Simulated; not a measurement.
Level: PBEsol, no spin polarisation; 420 eV; 4×4×4 (shifted by 0.5, 0.5, 0 steps) mesh; fermi-dirac occupations (width 0.1 eV); the program, fixed geometry.

Computed maps in the lattice plane spanned by a (left to right, 6.18 Å, 19 points from zero) and b (bottom to top, 6.18 Å, 19 points from zero), 63° apart, at height 0.509 along c. The fields are smooth PAW ones with compensation charges, not the true ones near nuclei.

Valence density. Digits on a logarithmic scale: 0 up to 0.03 e/Å³, each further digit a factor of 1.6, 9 from 1.3 e/Å³ up:
```
4334555432246799975
5322333321236899997
7532122111235799999
7643211111234689999
7654322111234578999
7655433222334567787
6655444333344456666
5554334444443334555
4453223444454222454
4454322454444322355
5555532344444433455
6666654444334444566
7887765433323334466
8999876432222223456
7999986532111112246
6999997532112222234
5799998642223333223
4579997642234555433
3356776542245777754
```

ELF. Ten even steps from '0' (0.01) to '9' (0.87):
```
3026898730048998997
7201355410047874488
8620001000037872148
9862000000037896237
9985210000126999768
9997321111124899888
8997212222221389987
5772001332330004765
3330030233331010143
3342010033332010034
6568400033233100177
8789983123222311599
9888998422111223699
9867999621000011489
9732588730000000158
8841278730001110016
6885479740014654102
2799899840037898720
0279999840048999973
```

Question: The cell is AlTlSe$_{2}$. Which atoms lie within 0.2 Å of this plane, and where (fractions of a and b)?

Answer: Se at (0.16, 0.16), Se at (0.83, 0.84), Al at (0.75, 0.50), Al at (0.26, 0.50). The whole cell:
```
Tl Se Al
1.0
    -0.11603    0.07149    6.17606
     3.70798   -3.95535    2.96750
     3.82209    3.95344   -3.11665
Tl Se Al
2 4 2
Direct
  0.23929 0.00612 0.98734
  0.75370 0.99500 0.99002
  0.66815 0.49274 0.83782
  0.16458 0.16472 0.50948
  0.33572 0.49687 0.15072
  0.83272 0.84029 0.50164
  0.74779 0.49737 0.50053
  0.26018 0.49785 0.51543
```

Origin: a known structure type with other elements, at an estimated volume, so it need not be a known compound.

Timing: the run behind this (8 atoms in its input) needed 3.5 min of wall time on one thread (processor not recorded). The program was a development build.
